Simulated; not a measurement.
**CuBSe, a cell with some sites substituted**

```
CELL_PARAMETERS angstrom
2.04788 3.44718 0.01077
-1.96104 3.39705 -0.01667
0.04678 -0.00581 6.72749
ATOMIC_POSITIONS crystal
Se 0.40148 0.20734 0.75665
Se 0.71093 0.59936 0.22772
Cu 0.31138 0.28993 0.25773
Cu 0.61679 0.64464 0.64998
B 0.00922 0.90903 0.99260
B 0.04255 0.93186 0.47815
```

The numbers come from plane-wave PAW DFT: PBE, no spin polarisation, 420 eV, 5×5×3 (shifted by 0.5, 0, 0.5 steps) k points, fermi-dirac occupations (width 0.1 eV). Nothing was relaxed.

Q: Describe some of the short contacts.

A: Se–Cu at 2.06 Å: least valence density 0.88 e/Å³ and ELF 0.41 there. Cu–B at 2.33 Å: least valence density 0.35 e/Å³ and ELF 0.45 there. B–Se at 2.62 Å: least valence density 0.28 e/Å³ and ELF 0.47 there. These are pseudo-fields; inside the PAW spheres they differ from the all-electron ones.

Q: Is it stable against the elements?

A: 1.26 eV an atom against the elements' usual phases (free molecules for gases, crystals otherwise, with no correction for O₂ or N₂), so at this geometry it isn't bound against them. Relaxing would lower it.

Q: Metal or insulator?

A: It is a metal, with about 0.32 states/eV a cell as the mean within 0.25 eV of the Fermi level, mostly Se p (29 %), B p (28 %) and B s (21 %).

Q: Is the cell too large or too small?

A: The pressure is 6.0 GPa (compression positive), so with the atoms held at these fractions the cell would first expand; the forces are large, so a full relaxation may end otherwise. The principal stresses -0.3, 4.0, 14.2 GPa differ, so its shape would change too.

Q: Give the Bader charges.

A: Bader charges in e: Cu +0.34 to +0.37, B -0.08 to +0.08, Se -0.35. In the mean Cu gives up most and Se takes most.

Q: Which atom feels the largest force, and which way?

A: The largest is on Cu4: 3.88 eV/Å, components (2.77, -1.97, -1.88). It makes 171° with the line to a nearest neighbour, Se1 at 2.06 Å, pointing away from it.

Origin: a cell with some sites substituted, so it need not be a known compound. Caveats: the k mesh is coarse if the cell is a metal; atoms or cell far from equilibrium.

The run behind this (6 atoms in its input) took 65 s on 2 threads (processor not recorded). The program was a development build.
